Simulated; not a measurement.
KH built on the wurtzite prototype (it has left that coordination), relaxed with r2SCAN, was run under altered settings. All numbers are computed, without spin polarisation but where a row says otherwise.

```yaml
crystal:
  lattice:
    - [4.73721, 0.00000, 0.00000]
    - [-2.36860, 4.10254, 0.00000]
    - [0.00000, 0.00000, 5.62355]
  atoms:
    - { symbol: K, position: [0.33333, 0.66667, 0.93750] }
    - { symbol: K, position: [0.66667, 0.33333, 0.43750] }
    - { symbol: H, position: [0.33333, 0.66667, 0.43750] }
    - { symbol: H, position: [0.66667, 0.33333, 0.93750] }
```

The base run's other keys:
```yaml
kpoints:
  mp_grid: { grid: [6, 6, 2] }
hamiltonian:
  xc: hse06
scf:
  occupations: { method: fixed }
  n_extra_bands: 5
```

It takes 10 iterations with 2089 plane waves at 420 eV and 14 k points, and leaves a mean stress of +0.08 GPa. The gap over this mesh is 4.457 eV. It ran on 4 threads of Intel(R) Xeon(R) Platinum 8488C (Sapphire Rapids), on a shared host.

Outcomes, with energy and stress as changes against the base:

| setting | outcome | ΔF (meV/atom) | Δ mean stress (GPa) | gap on the mesh (eV) | iterations | wall time |
| --- | --- | --- | --- | --- | --- | --- |
| PBE hybrid, exx coeff 0.4, omega 0.5 1/Å | converged | – | -0.1 | 4.178 | 10 | 11 s |
| PBE hybrid, exx coeff 0.1, omega 0.2078 1/Å | converged | – | +0.1 | 3.871 | 9 | 8.7 s |
| scf.occupations: fermi_dirac 0.5 | converged, warned | -4.6 | 0.0 | 4.435 | 10 | 11 s |

A dash marks a value that wasn't obtained or can't be compared. Stress is positive in compression. The base took 9.3 s. The base's mesh is coarse for a hybrid, so its own values aren't converged.

- PBE hybrid, exx coeff 0.4, omega 0.5 1/Å. That is 40 % exact exchange, screened with ω = 0.5 1/Å, against HSE06's 25 % screened at 0.208 1/Å. The mean stress moves by -0.1 GPa and the gap on the mesh by -0.279 eV (to 4.178). Totals of different functionals aren't comparable.
- PBE hybrid, exx coeff 0.1, omega 0.2078 1/Å. That is 10 % exact exchange, screened with ω = 0.2078 1/Å, against HSE06's 25 % screened at 0.208 1/Å. The mean stress moves by +0.1 GPa and the gap on the mesh by -0.585 eV (to 3.871). Totals of different functionals aren't comparable.
- scf.occupations: fermi_dirac 0.5. The free energy moves by -4.6 meV an atom, the mean stress by 0.0 GPa and the gap on the mesh by -0.021 eV (to 4.435). The term −TS is -28 meV an atom. A width of 0.5 eV moves electrons across a gap of 4.46 eV: this is no longer the ground state. Warned: orbital symmetrization skipped.

The stress of a hybrid is loosely converged in these runs.

The meshes of the hybrids are coarse, so their gaps aren't converged to the digits shown.
